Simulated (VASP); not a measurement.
# Si2HC2 in VASP: notebook

One slab, Si2HC2, is run at these levels: LDA, PBEsol, r2SCAN; tasks: single point.

Program: VASP 6.6.1. These are calculated values, not measurements. Logs are shortened: lines on timing, memory, paths and dates and some standing lists are left out, and cuts for length are marked.

## (1) The slab as given

The cell holds a slab with vacuum, 10 atoms: a = 3.080 Å, b = 3.080 Å, c = 23.790 Å, α = 90.00°, β = 90.00°, γ = 120.00°.

## (2) Single point, LDA

Input file INCAR:

```
  PREC = Accurate
  ENCUT = 450
  EDIFF = 1E-6
  ISMEAR = 0
  SIGMA = 0.05
  LREAL = F
  LASPH = T
  NELM = 100
  ALGO = Normal
  ISIF = 2
  LWAVE = F
  LCHARG = F
  GGA = CA
  NBANDS = 28
```

Input file KPOINTS:

```
regular mesh
0
Gamma
  8 8 1
```

Input file POSCAR:

```
Si2HC2
1.0
    3.0800000000      0.0000000000      0.0000000000
   -1.5400000000      2.6673580000      0.0000000000
    0.0000000000      0.0000000000     23.7900000000
C Si H
4 4 2
Direct
    0.0000000000      0.0000000000      0.3222440000
    0.3333330000      0.6666670000      0.4256450000
    0.6666670000      0.3333330000      0.5311100000
    0.3333330000      0.6666670000      0.6360420000
    0.3333330000      0.6666670000      0.3467140000
    0.6666670000      0.3333330000      0.4519150000
    0.3333330000      0.6666670000      0.5570630000
    0.0000000000      0.0000000000      0.6616090000
    0.0000000000      0.0000000000      0.7307338256
    0.0000000000      0.0000000000      0.2755510000
```

Potentials or basis: VASP PAW LDA potentials, release 64 (C, Si, H).

Launch:

```
$ cat potpaw_LDA.64/C/POTCAR potpaw_LDA.64/Si/POTCAR potpaw_LDA.64/H/POTCAR > POTCAR
$ mpirun -np 1 vasp_std > vasp.out
```

OUTCAR:

```text
PREC = Accurate
   ENCUT = 450
   EDIFF = 1E-6
   ISMEAR = 0
   LREAL = F
   LASPH = T
   NELM = 100
   ISIF = 2
   GGA = CA

 ion  position               nearest neighbor table
   1  0.000  0.000  0.322-  10 1.11   5 1.87   5 1.87   5 1.87
   2  0.333  0.667  0.426-   5 1.88   6 1.88   6 1.88   6 1.88
   3  0.667  0.333  0.531-   7 1.88   7 1.88   7 1.88   6 1.88
   4  0.333  0.667  0.636-   7 1.88   8 1.88   8 1.88   8 1.88
   5  0.333  0.667  0.347-   1 1.87   1 1.87   1 1.87   2 1.88   6 3.07   6 3.07   6 3.07
   6  0.667  0.333  0.452-   3 1.88   2 1.88   2 1.88   2 1.88   7 3.07   7 3.07   7 3.07   5 3.07
                             5 3.07   5 3.07
   7  0.333  0.667  0.557-   4 1.88   3 1.88   3 1.88   3 1.88   8 3.06   8 3.06   8 3.06   6 3.07
                             6 3.07   6 3.07
   8  0.000  0.000  0.662-   9 1.64   4 1.88   4 1.88   4 1.88   7 3.06   7 3.06   7 3.06
   9  0.000  0.000  0.731-   8 1.64
  10  0.000  0.000  0.276-   1 1.11

  LATTYP: Found a hexagonal cell.
 ALAT       =     3.0800000000
 C/A-ratio  =     7.7240259740

  Lattice vectors:

 A1 = (   3.0800000000,   0.0000000000,   0.0000000000)
 A2 = (  -1.5400000000,   2.6673580000,   0.0000000000)
 A3 = (   0.0000000000,   0.0000000000,  23.7900000000)

Analysis of symmetry for initial positions (statically):
=====================================================================
 Subroutine PRICEL returns:
 Original cell was already a primitive cell.

 Routine SETGRP: Setting up the symmetry group for a
 hexagonal supercell.

 Subroutine GETGRP returns: Found  6 space group operations
 (whereof  6 operations were pure point group operations)
 out of a pool of 24 trial point group operations.

The static configuration has the point symmetry C_3v.

Analysis of symmetry for dynamics (positions and initial velocities):
=====================================================================
 Subroutine PRICEL returns:
 Original cell was already a primitive cell.

 Routine SETGRP: Setting up the symmetry group for a
 hexagonal supercell.

 Subroutine GETGRP returns: Found  6 space group operations
 (whereof  6 operations were pure point group operations)
 out of a pool of 24 trial point group operations.

The dynamic configuration has the point symmetry C_3v.

 Subroutine INISYM returns: Found  6 space group operations
 (whereof  6 operations are pure point group operations),
 and found     1 'primitive' translations

----------------------------------------------------------------------------------------

                                     Primitive cell

  volume of cell :     195.4459

  direct lattice vectors                    reciprocal lattice vectors
     3.080000000  0.000000000  0.000000000     0.324675325  0.187451403  0.000000000
    -1.540000000  2.667358000  0.000000000     0.000000000  0.374902806  0.000000000
     0.000000000  0.000000000 23.790000000     0.000000000  0.000000000  0.042034468

  length of vectors
     3.080000000  3.079999789 23.790000000     0.374902781  0.374902806  0.042034468

  position of ions in fractional coordinates (direct lattice)
     0.000000000  0.000000000  0.322244000
     0.333333000  0.666667000  0.425645000
     0.666667000  0.333333000  0.531110000
     0.333333000  0.666667000  0.636042000
     0.333333000  0.666667000  0.346714000
     0.666667000  0.333333000  0.451915000
     0.333333000  0.666667000  0.557063000
     0.000000000  0.000000000  0.661609000
     0.000000000  0.000000000  0.730733826
     0.000000000  0.000000000  0.275551000

  ion indices of the primitive-cell ions
   primitive index   ion index
                 1           1
                 2           2
                 3           3
                 4           4
                 5           5
                 6           6
                 7           7
                 8           8
                 9           9
                10          10

----------------------------------------------------------------------------------------

 KPOINTS: regular mesh

Automatic generation of k-mesh.
 Grid dimensions read from file:
 generate k-points for:    8    8    1

 Generating k-lattice:

  Cartesian coordinates                     Fractional coordinates (reciprocal lattice)
     0.040584416  0.023431425  0.000000000     0.125000000 -0.000000000  0.000000000
     0.000000000  0.046862851  0.000000000     0.000000000  0.125000000  0.000000000
     0.000000000  0.000000000  0.042034468     0.000000000  0.000000000  1.000000000

  Length of vectors
     0.046862848  0.046862851  0.042034468

  Shift w.r.t. Gamma in fractional coordinates (k-lattice)
     0.000000000  0.000000000  0.000000000

 Subroutine IBZKPT returns following result:
 ===========================================

 Found     10 irreducible k-points:

 Following reciprocal coordinates:
            Coordinates               Weight
  0.000000  0.000000  0.000000      1.000000
  0.125000  0.000000  0.000000      6.000000
  0.250000  0.000000  0.000000      6.000000
  0.375000  0.000000  0.000000      6.000000
  0.500000  0.000000  0.000000      3.000000
  0.125000  0.125000  0.000000      6.000000
  0.250000  0.125000  0.000000     12.000000
  0.375000  0.125000  0.000000     12.000000
  0.250000  0.250000  0.000000      6.000000
  0.375000  0.250000  0.000000      6.000000
   k-points           NKPTS =     10   k-points in BZ     NKDIM =     10   number of bands    NBANDS=     28
   number of dos      NEDOS =    301   number of ions     NIONS =     10
   total plane-waves  NPLWV =  96768
   dimension x,y,z NGX =    24 NGY =   24 NGZ =  168
   dimension x,y,z NGXF=    48 NGYF=   48 NGZF=  336
   ions per type =               4   4   2
   NGX,Y,Z   is equivalent  to a cutoff of  12.95, 12.95, 11.74 a.u.
   NGXF,Y,Z  is equivalent  to a cutoff of  25.91, 25.91, 23.48 a.u.
 SYSTEM =  unknown system
   PREC   = accura    normal or accurate (medium, high low for compatibility)
   ISTART =      0    job   : 0-new  1-cont  2-samecut
   ICHARG =      2    charge: 1-file 2-atom 10-const
   ISPIN  =      1    spin polarized calculation?
   LNONCOLLINEAR =      F non collinear calculations
   LSORBIT =      F    spin-orbit coupling
   LASPH  =      T    aspherical Exc in radial PAW
   ENCUT  =  450.0 eV  33.07 Ry    5.75 a.u.   5.33  5.33 41.15*2*pi/ulx,y,z
   NELM   =    100;   NELMIN=  2; NELMDL= -5     # of ELM steps
   EDIFF  = 0.1E-05   stopping-criterion for ELM
   LREAL  =      F    real-space projection
   EDIFFG = 0.1E-04   stopping-criterion for IOM
   NSW    =      0    number of steps for IOM
   IBRION =     -1    ionic relax: 0-MD 1-quasi-New 2-CG
   NFREE  =      0    steps in history (QN), initial steepest desc. (CG)
   ISIF   =      2    stress and relaxation
   ISYM   =      2    0-nonsym 1-usesym 2-fastsym
   POTIM  = 0.5000    time-step for ionic-motion
   TEBEG  =    0.0;   TEEND  =   0.0 temperature during run
   PSTRESS=    0.0 pullay stress
   NELECT =      34.0000    total number of electrons
   NUPDOWN=      -1.0000    fix difference up-down
   EMIN   =  10.00;   EMAX   =-10.00  energy-range for DOS
   EFERMI =   0.00;   METHOD = LEGACY
   ISMEAR =     0;   SIGMA  =   0.05  broadening in eV -4-tet -1-fermi 0-gaus
   EFERMI_NEDOS =   21; number of points for ismear=-14 and -15
   IALGO  =     38    algorithm
   IMIX   =      4    mixing-type and parameters
     AMIX     =   0.40;   BMIX     =  1.00
     AMIX_MAG =   1.60;   BMIX_MAG =  1.00
  volume/ion in A,a.u.               =      19.54       131.89
  Fermi-wavevector in a.u.,A,eV,Ry     =   0.913887  1.726995 11.363433  0.835189
  Thomas-Fermi vector in A             =   2.038450
   LORBIT       =      0    0 simple, 1 ext, 2 COOP (PROOUT), +10 PAW based schemes
   GGA     = CA    functional components
   LHFCALC =     F    Hartree Fock is set to
   AEXX    =    0.0000 exact exchange contribution
   IVDW    =     0    specifies the selected vdW correction
   LEPSILON=     F    determine dielectric tensor
   LRPA    =     F    only Hartree local field effects (RPA)
 non-spin polarized calculation
 Gauss-broadening in eV      SIGMA  =   0.05
  energy-cutoff  :      450.00
  volume of cell :      195.45
 maximum number of plane-waves:      4283
 NGX is ok and might be reduce to    24
   NGX = 11   NGY = 11   NGZ = 83

 number of electron      34.0000000 magnetization

 Free energy of the ion-electron system (eV)
  ---------------------------------------------------
  ext. energy  EPLUGINS =         0.00000000
  ---------------------------------------------------
  free energy    TOTEN  =       -73.25486853 eV

  energy without entropy =      -73.25486853  energy(sigma->0) =      -73.25486853

 E-fermi :   0.7091     XC(G=0):  -5.9581

 val. band max:        0.4572535500   @ k =   0.0000   0.0000   0.0000
 cond. band min:       2.9453155753   @ k =   0.5000   0.0000   0.0000
 fundamental gap:      2.4880620253
 Fermi energy:         0.7091403522

 k-point     1 :       0.0000    0.0000    0.0000
  band No.  band energies     occupation
      1     -14.6561      2.00000
      2     -14.0016      2.00000
      3     -12.9915      2.00000
      4     -11.8137      2.00000
      5      -7.6454      2.00000
      6      -6.1723      2.00000
[... 20 lines left out ...]
     27       7.4735      0.00000
     28       8.0401      0.00000

 k-point     2 :       0.1250    0.0000    0.0000
  band No.  band energies     occupation
      1     -14.3867      2.00000
      2     -13.7380      2.00000
      3     -12.7405      2.00000
      4     -11.5772      2.00000
      5      -7.4176      2.00000
      6      -5.9910      2.00000
[... 20 lines left out ...]
     27       7.8874      0.00000
     28       7.9941      0.00000

 k-point     3 :       0.2500    0.0000    0.0000
  band No.  band energies     occupation
      1     -13.5955      2.00000
      2     -12.9682      2.00000
      3     -12.0185      2.00000
      4     -10.9119      2.00000
      5      -6.8219      2.00000
      6      -5.6826      2.00000
[... 20 lines left out ...]
     27       8.2354      0.00000
     28       8.6014      0.00000

 k-point     4 :       0.3750    0.0000    0.0000
  band No.  band energies     occupation
      1     -12.3649      2.00000
      2     -11.7974      2.00000
      3     -10.9986      2.00000
      4     -10.0994      2.00000
      5      -7.0212      2.00000
      6      -6.5656      2.00000
[... 20 lines left out ...]
     27       8.3996      0.00000
     28       8.6443      0.00000

 k-point     5 :       0.5000    0.0000    0.0000
  band No.  band energies     occupation
      1     -11.2783      2.00000
      2     -10.9182      2.00000
      3     -10.5030      2.00000
      4     -10.0581      2.00000
      5      -7.7135      2.00000
      6      -7.4667      2.00000
[... 20 lines left out ...]
     27       8.2399      0.00000
     28       8.6788      0.00000

 k-point     6 :       0.1250    0.1250    0.0000
  band No.  band energies     occupation
      1     -13.8558      2.00000
      2     -13.2206      2.00000
      3     -12.2527      2.00000
      4     -11.1240      2.00000
      5      -6.9976      2.00000
      6      -5.7113      2.00000
[... 20 lines left out ...]
     27       7.9740      0.00000
     28       8.2740      0.00000

 k-point     7 :       0.2500    0.1250    0.0000
  band No.  band energies     occupation
      1     -12.8361      2.00000
      2     -12.2387      2.00000
      3     -11.3586      2.00000
      4     -10.3437      2.00000
      5      -6.4927      2.00000
      6      -5.9867      2.00000
[... 20 lines left out ...]
     27       8.3020      0.00000
     28       8.5757      0.00000

 k-point     8 :       0.3750    0.1250    0.0000
  band No.  band energies     occupation
      1     -11.5135      2.00000
      2     -11.0439      2.00000
      3     -10.4733      2.00000
      4      -9.8896      2.00000
      5      -7.3964      2.00000
      6      -7.0271      2.00000
[... 20 lines left out ...]
     27       8.2907      0.00000
     28       8.8190      0.00000

 k-point     9 :       0.2500    0.2500    0.0000
  band No.  band energies     occupation
      1     -11.6731      2.00000
      2     -11.1642      2.00000
      3     -10.4856      2.00000
      4      -9.7787      2.00000
      5      -6.7426      2.00000
      6      -6.4697      2.00000
[... 20 lines left out ...]
     27       9.1247      0.00000
     28       9.2862      0.00000

 k-point    10 :       0.3750    0.2500    0.0000
  band No.  band energies     occupation
      1     -10.6317      2.00000
      2     -10.4207      2.00000
      3     -10.1039      2.00000
      4      -9.9233      2.00000
      5      -7.0558      2.00000
      6      -6.9923      2.00000
[... 20 lines left out ...]
     27       8.9621      0.00000
     28       9.5070      0.00000

------------------------ aborting loop because EDIFF is reached ----------------------------------------

  FORCE on cell =-STRESS in cart. coord.  units (eV):
  Direction    XX          YY          ZZ          XY          YZ          ZX
  --------------------------------------------------------------------------------------
  -------------------------------------------------------------------------------------
  Total       -1.6686773     -1.6686770     -2.9187834      0.0000000      0.0000000      0.0000000
  in kB      -13.6790666    -13.6790641    -23.9268752      0.0000000      0.0000000      0.0000000
  external PRESSURE =     -17.0950019 kB  Pullay stress =       0.0000000 kB

 VOLUME and BASIS-vectors are now :
 -----------------------------------------------------------------------------
  energy-cutoff  :      450.00
  volume of cell :      195.45
      direct lattice vectors                 reciprocal lattice vectors
     3.080000000  0.000000000  0.000000000     0.324675325  0.187451403  0.000000000
    -1.540000000  2.667358000  0.000000000     0.000000000  0.374902806  0.000000000
     0.000000000  0.000000000 23.790000000     0.000000000  0.000000000  0.042034468

 POSITION                                       TOTAL-FORCE (eV/Angst)
 -----------------------------------------------------------------------------------
      0.00000      0.00000      7.66618         0.000000     -0.000000      0.006463
     -0.00000      1.77824     10.12609         0.000000     -0.000000      0.006871
      1.54000      0.88912     12.63511        -0.000000      0.000000      0.008820
     -0.00000      1.77824     15.13144        -0.000000     -0.000000      0.069830
     -0.00000      1.77824      8.24833        -0.000000      0.000000     -0.009469
      1.54000      0.88912     10.75106         0.000000      0.000000     -0.005453
     -0.00000      1.77824     13.25253         0.000000      0.000000     -0.020068
      0.00000      0.00000     15.73968        -0.000000      0.000000      1.599536
      0.00000      0.00000     17.38416        -0.000000      0.000000     -1.656268
      0.00000      0.00000      6.55536        -0.000000      0.000000     -0.000262
 -----------------------------------------------------------------------------------
    total drift:                                0.000482     -0.000279      0.000089

  FREE ENERGIE OF THE ION-ELECTRON SYSTEM (eV)
  ---------------------------------------------------
  free  energy   TOTEN  =       -73.2548685344 eV

  energy  without entropy=      -73.2548685344  energy(sigma->0) =      -73.25486853
```

Run time: 50 s. Hardware: 1 thread of Intel Xeon Platinum 8375C at 2.90GHz (Ice Lake), shared host; peak memory 0.24 GiB.

Results:

* Free energy: -73.2549 eV
* Largest force: 1.656 eV/Å
* Band gap on the k mesh: 2.49 eV, indirect (least direct gap 3.71 eV)

Forces in eV/Å, atoms in the order of the input:
```
C    0.000  0.000  0.006
C    0.000  0.000  0.007
C    0.000  0.000  0.009
C    0.000  0.000  0.070
Si   0.000  0.000 -0.009
Si   0.000  0.000 -0.005
Si   0.000  0.000 -0.020
Si   0.000  0.000  1.600
H    0.000  0.000 -1.656
H    0.000  0.000  0.000
```

Levels at points of the mesh, in eV from the valence-band top:
```csv
k point,band 13,band 14,band 15,band 16,band 17,band 18,band 19,band 20,band 21,band 22
"(0.00, 0.00, 0.00)",-0.62,-0.33,-0.33,0.00,0.00,3.72,5.04,5.22,5.61,5.73
"(0.50, 0.00, 0.00)",-2.53,-2.32,-1.83,-1.49,-1.22,2.49,2.61,4.25,4.98,5.30
```

Caveat: the cutoff is under 1.25 times the usual one of these potentials, so pressure, stress and relaxed cells hold a basis-set (Pulay) error.

## (3) Single point, LDA

Input file INCAR:

```
PREC = Accurate ; ENCUT = 450
EDIFF = 1E-7 ; ISMEAR = 0
SIGMA = 0.05 ; LREAL = False
LASPH = True ; NELM = 80
ALGO = Fast ; ISIF = 2
LWAVE = False ; LCHARG = True
GGA = CA ; LELF = True
LVHAR = True ; LVACPOTAV = True
NBANDS = 28
```

KPOINTS is that of step 2.

Changes to POSCAR since step 2:

```diff
@@ -16,3 +16,3 @@
     0.0000000000      0.0000000000      0.6616090000
-    0.0000000000      0.0000000000      0.7307338256
+    0.0000000000      0.0000000000      0.7340965830
     0.0000000000      0.0000000000      0.2755510000
```

Potentials or basis: VASP PAW LDA potentials, release 64 (C, Si, H).

Launch:

```
$ cat potpaw_LDA.64/C/POTCAR potpaw_LDA.64/Si/POTCAR potpaw_LDA.64/H/POTCAR > POTCAR
$ mpirun -np 1 vasp_std > vasp.out
```

Wall time 60 s (1 thread of Intel Xeon Platinum 8375C at 2.90GHz (Ice Lake), shared host); peak memory 0.24 GiB.

Results (log left out):

```
Free energy            : -73.0986 eV
Largest force          : 2.213 eV/Å
Band gap on the k mesh : 2.49 eV, indirect (least direct gap 3.71 eV)
```

Forces on the atoms (eV/Å):
```
C    0.000  0.000  0.009
C    0.000  0.000  0.012
C    0.000  0.000  0.014
C    0.000  0.000  0.109
Si   0.000  0.000 -0.015
Si   0.000  0.000 -0.011
Si   0.000  0.000 -0.031
Si   0.000  0.000  2.125
H    0.000  0.000 -2.213
H    0.000  0.000  0.000
```

Levels at points of the mesh, in eV from the valence-band top:
```csv
k point,band 15,band 16,band 17,band 18,band 19,band 20
"(0.00, 0.00, 0.00)",-0.33,0.00,0.00,3.74,5.00,5.22
"(0.50, 0.00, 0.00)",-1.83,-1.33,-1.22,2.49,2.61,4.26
```

Caveat: the cutoff is under 1.25 times the usual one of these potentials, so pressure, stress and relaxed cells hold a basis-set (Pulay) error. As with any semilocal functional, this LDA gap is likely too small.

(Continued in part 2 of 2.)
